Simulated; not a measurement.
This guess for SnBrCl3 is about to be relaxed.

```cif
data_structure
_symmetry_space_group_name_H-M 'R3m:H'
_symmetry_Int_Tables_number 160
_cell_length_a 7.2772
_cell_length_b 7.2772
_cell_length_c 10.3819
_cell_angle_alpha 90.000
_cell_angle_beta 90.000
_cell_angle_gamma 120.000
_cell_volume 476.14
loop_
_atom_site_label
_atom_site_type_symbol
_atom_site_symmetry_multiplicity
_atom_site_Wyckoff_symbol
_atom_site_fract_x
_atom_site_fract_y
_atom_site_fract_z
_atom_site_occupancy
Sn1 Sn 3 a 0.33333 0.66667 0.66601 1
Br1 Br 3 a 0.33333 0.66667 0.17782 1
Cl1 Cl 9 b 0.59788 0.79894 0.24317 1
```

The calculation used an electronic-structure code, DFT PBE, scalar-relativistic, plane waves, PAW. Cutoff 420 eV, Gaussian smearing, Γ-centred meshes. Cell and atoms relax first on a coarse mesh and then on a finer one. In between, the cell is made exact in the group found at 0.06 Å. In metals the finer mesh still leaves noise of several meV/atom or more. The steps can't lower the symmetry of their start. No spin polarisation.

A guess keeps its type if space group and coordination stay and the shape of the cell changes little (axis ratios within about 15 %, angles within 6°); the volume may change.

Question: Does this structure survive the relaxation?

Answer: It doesn't keep its type. The symmetry stays R3m (No. 160). The volume per atom grows by 25.4 %, from 31.7 to 39.8 Å³. The shortest distance goes from 1.80 Å (Br–Cl) to 2.56 Å (Sn–Cl). The ratio c/a of the conventional cell changes by a factor of 1.22. Counting neighbours within 15 % of an atom's shortest distance, the start has Br 3, Cl 1, Sn 9 and the end Br 6, Cl 1, Sn 3. In detail, at the end around Sn lie 3 Cl at 2.56 Å; Br has 6 Cl at 3.01 Å; Cl has 1 Sn at 2.56 Å and 2 Br at 3.01 Å.

```cif
data_structure
_symmetry_space_group_name_H-M 'R3m:H'
_symmetry_Int_Tables_number 160
_cell_length_a 7.3356
_cell_length_b 7.3356
_cell_length_c 12.8125
_cell_angle_alpha 90.000
_cell_angle_beta 90.000
_cell_angle_gamma 120.000
_cell_volume 597.08
loop_
_atom_site_label
_atom_site_type_symbol
_atom_site_symmetry_multiplicity
_atom_site_Wyckoff_symbol
_atom_site_fract_x
_atom_site_fract_y
_atom_site_fract_z
_atom_site_occupancy
Sn1 Sn 3 a 0.33333 0.66667 0.78545 1
Br1 Br 3 a 0.33333 0.66667 0.07540 1
Cl1 Cl 9 b 0.67535 0.83767 0.23750 1
```

The last run used a 6×6×6 mesh for its 5-atom cell and Gaussian smearing of 0.10 eV. No dispersion correction is applied, so the spacing and binding between layers, chains or molecules are poorly described. The cell is a metal run without spin; a magnetic state may lie lower. Symmetry constrained the relaxation, so the result can be a saddle point. Another cell of SnBrCl3 relaxed alike, in P4mm, lies 170 meV/atom lower, so this cell isn't the stable form at this level.

Wall times with 5 atoms in the input, where recorded: PBE single point, 3.3 s; PBE cell relaxation (3 runs), 31 to 95 s each. They ran on one thread of Intel Xeon Platinum 8488C (Sapphire Rapids). Launch command: `dft run input.yaml --threads 1 --pin off --max-ram 2560MiB --backend cpu --events-out ev --progress --plain --runs-dir out`. Each time covers all that its run computed. The hosts were shared, so the times are rough. The program was a development build.
